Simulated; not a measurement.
The calculation used DFT PBE, scalar-relativistic, plane waves, PAW. Settings: cutoff 420 eV, Γ-centred meshes spaced at most about 0.3 Å⁻¹, and about 0.25 Å⁻¹ or finer for metals (2π included), Gaussian smearing. No spin polarisation.

Energies over the elements count from the elements' standard structures at the same level, with no fitted energy shifts.

Temperature and zero-point effects are left out. Only the structures computed here compete, so a lower one can exist. No dispersion correction is applied, so the spacing and binding between layers, chains or molecules are poorly described. Kohn–Sham gaps at this level usually fall short of measured ones. The reference form of As is held partly by dispersion forces, which this level lacks.

A search for Si2As3 gave 4 distinct relaxed structures. Coordination counts As atoms around Si (those within 1.25 times the shortest such distance or 1.15 times the sum of covalent radii, 1.27 where that leaves under three). Cells relaxed within their symmetry can be saddle points.

Question: Which structure of Si2As3 came out lowest?

Answer: The one with space group P-3m1 (No. 164), reached from: a cell proposed by chemical analogy. It has a = 3.680 Å, c = 22.716 Å, 26.6 Å³/atom, a gap of 1.00 eV on the mesh. Si on its first site is surrounded by 1 Si at 2.36 Å and 3 As at 2.40 Å; Si on its second site is surrounded by 1 Si at 2.36 Å and 3 As at 2.40 Å; around As on its first site lie 3 As at 2.53 Å; As on its second site has 3 Si at 2.40 Å; 1 more site not described. Its energy over the elements is −0.062 eV/atom. A negative formation energy is needed for stability but isn't enough: competing phases decide. An observed structure of this formula, if there is one, may be missing.

```cif
data_structure
_symmetry_space_group_name_H-M 'P 1'
_symmetry_Int_Tables_number 1
_cell_length_a 3.6799
_cell_length_b 3.6799
_cell_length_c 22.7164
_cell_angle_alpha 90.000
_cell_angle_beta 90.000
_cell_angle_gamma 120.000
_cell_volume 266.41
loop_
_atom_site_label
_atom_site_type_symbol
_atom_site_fract_x
_atom_site_fract_y
_atom_site_fract_z
_atom_site_occupancy
Si1 Si 0.00000 0.00000 0.74629 1
Si2 Si 0.00000 0.00000 0.64222 1
Si3 Si 0.00000 0.00000 0.25371 1
Si4 Si 0.00000 0.00000 0.35778 1
As1 As 0.33333 0.66667 0.03019 1
As2 As 0.66667 0.33333 0.96981 1
As3 As 0.33333 0.66667 0.79499 1
As4 As 0.33333 0.66667 0.59354 1
As5 As 0.66667 0.33333 0.20501 1
As6 As 0.66667 0.33333 0.40646 1
```

Question: How much higher is the R-3m structure with 18.7 Å³/atom and coordination Si 6 (reached from: a cell proposed by chemical analogy)?

Answer: 202 meV/atom. It has the tetradymite type. It has no gap on its mesh.

Question: How much higher is the Imm2 structure with 23.2 Å³/atom and coordination Si 4 (reached from: a cell proposed by chemical analogy)?

Answer: 114 meV/atom. It has no gap on its mesh.

Some candidate types were left out of the draw beforehand, so a known form may be missing.
